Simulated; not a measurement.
**GaAs, before and after**

A trial structure of GaAs was built thus: species swapped into a sheet modelled on a layer of ZnAs, with Ga on the Zn sites. Lengths were set from tabulated atomic sizes, so they are only a guess.

The sheet is periodic along a and b; c holds vacuum. Symmetry isn't written into the files.

start.cif

```cif
data_structure
_symmetry_space_group_name_H-M 'P 1'
_symmetry_Int_Tables_number 1
_cell_length_a 4.2300
_cell_length_b 4.2300
_cell_length_c 14.0000
_cell_angle_alpha 90.000
_cell_angle_beta 90.000
_cell_angle_gamma 120.000
_cell_volume 216.94
loop_
_atom_site_label
_atom_site_type_symbol
_atom_site_fract_x
_atom_site_fract_y
_atom_site_fract_z
_atom_site_occupancy
Ga1 Ga 0.33333 0.66667 0.50000 1
As1 As 0.00000 0.00000 0.50000 1
```

Theory: DFT PBE, scalar-relativistic, plane waves, PAW. Cutoff 420 eV, Gaussian smearing, Γ-centred meshes. In-plane cell and atoms relax first on a coarse mesh and then on a finer one. In metals the finer mesh still leaves noise of several meV/atom or more. The steps can't lower the symmetry of their start. No spin polarisation.

end.cif

```cif
data_structure
_symmetry_space_group_name_H-M 'P 1'
_symmetry_Int_Tables_number 1
_cell_length_a 4.0933
_cell_length_b 4.0933
_cell_length_c 23.8000
_cell_angle_alpha 90.000
_cell_angle_beta 90.000
_cell_angle_gamma 120.000
_cell_volume 345.35
loop_
_atom_site_label
_atom_site_type_symbol
_atom_site_fract_x
_atom_site_fract_y
_atom_site_fract_z
_atom_site_occupancy
Ga1 Ga 0.33333 0.66667 0.29412 1
As1 As 0.00000 0.00000 0.29412 1
```

The symmetry stays p-6m2 (No. 78). The area per atom shrinks by 6.4 %, from 7.7 to 7.3 Å². The shortest distance goes from 2.44 Å (Ga–As) to 2.36 Å (Ga–As). The program sets the height of the box itself, so the height of the cell differs between start and end.

```yaml
Layer_group: p-6m2 (No. 78)
In-plane_cell: a = 4.093 Å, b = 4.093 Å, γ = 120.0°
Area_per_atom: 7.26 Å²
Thickness_between_the_outermost_nuclei: 0.00 Å
Formation_energy: +0.11 eV/atom
Gap_on_the_18×18×1_mesh_of_the_2-atom_cell: 0 eV (the bands overlap slightly)
```

Energies over the elements count from the elements' standard structures at the same level, with no fitted energy shifts. The separate elements lie lower, so it is unstable against them.

The last run used Gaussian smearing of 0.10 eV. The zero gap may come from the functional, which often closes small gaps, or the cell may be a true semimetal. The reference form of As is held partly by dispersion forces, which this level lacks. Symmetry constrained the relaxation, so the result can be a saddle point. In all, the 3 runs took 2.1 min on 1 thread of Arm Neoverse V2 (shared host).
